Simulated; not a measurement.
Theory: DFT PBE, scalar-relativistic, plane waves, PAW. Settings: cutoff 420 eV, Γ-centred meshes spaced at most about 0.3 Å⁻¹, and about 0.25 Å⁻¹ or finer for metals (2π included), Gaussian smearing. No spin polarisation.

All energies are static (0 K, no zero-point motion).

Two relaxed structures of GaAg3S2:

A.

```
CELL_PARAMETERS angstrom
5.53017 0.00000 0.00000
-2.76509 4.78927 0.00000
0.00000 0.00000 7.37894
ATOMIC_POSITIONS crystal
Ga 0.00000 0.00000 0.50000
Ag 0.50000 0.00000 0.00000
Ag 0.00000 0.50000 0.00000
Ag 0.50000 0.50000 0.00000
S 0.00000 0.00000 0.21361
S 0.00000 0.00000 0.78639
```

B.

```
CELL_PARAMETERS angstrom
4.84860 0.00000 0.00000
-2.42430 4.19901 0.00000
0.00000 0.00000 9.10255
ATOMIC_POSITIONS crystal
Ga 0.00000 0.00000 0.00000
Ag 0.33333 0.66667 0.00000
Ag 0.66667 0.33333 0.00000
Ag 0.00000 0.00000 0.50000
S 0.00000 0.00000 0.24470
S 0.00000 0.00000 0.75530
```

**Question.** Which would you expect to be lower, and how large is the difference?

**Answer.** A is lower, by 6 meV/atom. A has space group P6/mmm (No. 191), 32.6 Å³/atom and no gap on its mesh; B has space group P6/mmm (No. 191), 30.9 Å³/atom and no gap. Counting S atoms around Ag and Ga (those within 1.25 times the shortest such distance or 1.15 times the sum of covalent radii; the shortest distance is added where it is long for a bond; a slash parts the counts of unlike sites), A has Ga 2, Ag 4 from 3.2 Å and B has Ga 2, Ag 2/6 from 3.6 Å. The lower one is the more open, so pressure narrows the difference. Even the lower one lies +0.33 eV/atom against the reference forms of the elements (uncorrected), so neither is stable at this level. In A, around Ga lie 2 S at 2.11 Å; Ag has 4 Ag at 2.77 Å and 4 S at 3.18 Å; around S lie 1 Ga at 2.11 Å, 1 S at 3.15 Å and 6 Ag at 3.18 Å. In B, around Ga lie 2 S at 2.23 Å and 6 Ag at 2.80 Å; around Ag on a site of symmetry -6m2 lie 3 Ag at 2.80 Å, 3 Ga at 2.80 Å and 6 S at 3.58 Å; S is surrounded by 1 Ga at 2.23 Å, 1 Ag at 2.32 Å and 6 Ag at 3.58 Å; 1 more site not described. Both come from invented guesses. The lowest form computed isn't among them: it has space group P6/mmm (No. 191), 21.4 Å³/atom and lies 213 meV/atom below the best shown.

The k mesh leaves some 4 meV/atom of noise in the energy of each metallic cell. Cells relaxed within their symmetry can be saddle points. Some structure types and database cells were kept out of the candidates from the start, so a known form may be missing.
